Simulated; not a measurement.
**Ca3PbO: the cell at several levels of theory**

One table from this session's results is given with a row withheld; the runs are named, their logs left out.

Program: an electronic-structure code. PAW datasets, plane waves, zero pressure. The calculation is spin-unpolarised, and the structure need not be a phase that has been made.

### Starting point

This is the cell as the run starts from it, not yet at rest; its lengths are not the crystal's.

Space group Pm-3m (No. 221), cubic; conventional cell a = 4.568 Å, 19.06 Å³ an atom. Around Pb lie 12 Ca at 3.23 Å; around O lie 6 Ca at 2.28 Å; around Ca lie 2 O at 2.28 Å and 4 Pb at 3.23 Å.

Coordinates:

```xyz
5
Lattice="4.5676 0.0000 0.0000 0.0000 4.5676 0.0000 0.0000 0.0000 4.5676" Properties=species:S:1:pos:R:3 pbc="T T T"
Pb    0.0000    0.0000    0.0000
O     2.2838    2.2838    2.2838
Ca    2.2838    2.2838    0.0000
Ca    2.2838    0.0000    2.2838
Ca    0.0000    2.2838    2.2838
```

The first run:

Input file input.yaml:

```yaml
crystal:
  lattice:
    - [4.56759032, 0.0, 0.0]
    - [0.0, 4.56759032, 0.0]
    - [0.0, 0.0, 4.56759032]
  atoms:
    - { symbol: Pb, position: [0.0, 0.0, 0.0] }
    - { symbol: O, position: [0.5, 0.5, 0.5] }
    - { symbol: Ca, position: [0.5, 0.5, 0.0] }
    - { symbol: Ca, position: [0.5, 0.0, 0.5] }
    - { symbol: Ca, position: [0.0, 0.5, 0.5] }
kpoints:
  mp_grid: { grid: [6, 6, 6] }
hamiltonian:
  xc: pbe
scf:
  occupations: { method: fermi_dirac, width: 0.02 }
relax:
  f_tol: 0.005
  cell: {}
```

Command:

```sh
$ dft run input.yaml --threads 4 --pin off --max-ram 7372MiB --backend cpu --events-out ev --progress --plain --runs-dir out
```

Steps of the session up to this table: PBE: cell and atoms; Relaxing with r2SCAN; PBEsol: cell and atoms; Relaxation with LDA.

One table of the session follows, with a row left open; its other results are not shown here.

```
 level  a (Å)  volume (Å³/atom)
   PBE      ?                 ?
r2SCAN  4.837            22.638
PBEsol  4.800            22.122
   LDA  4.727            21.130
```

Estimate the missing values for PBE.

As computed: a (Å): 4.871; volume (Å³/atom): 23.117. In the column «a (Å)» it is the highest.

In words: From the start to the first minimum the volume moved by +21.3 %. The volume runs from LDA (least) to PBE (most), a spread of 9.4 %, or 3.0 % in length if all axes shared it alike.

Wall times with 5 atoms in the input: PBEsol relaxation, 4.4 s; LDA relaxation, 6.2 s; PBE relaxation, 7 s; r2SCAN relaxation, 8.6 s. They ran on 4 threads of Intel Xeon Platinum 8375C (Ice Lake). Each time covers all that its run computed. The hosts were shared with other jobs. The program was a development build.
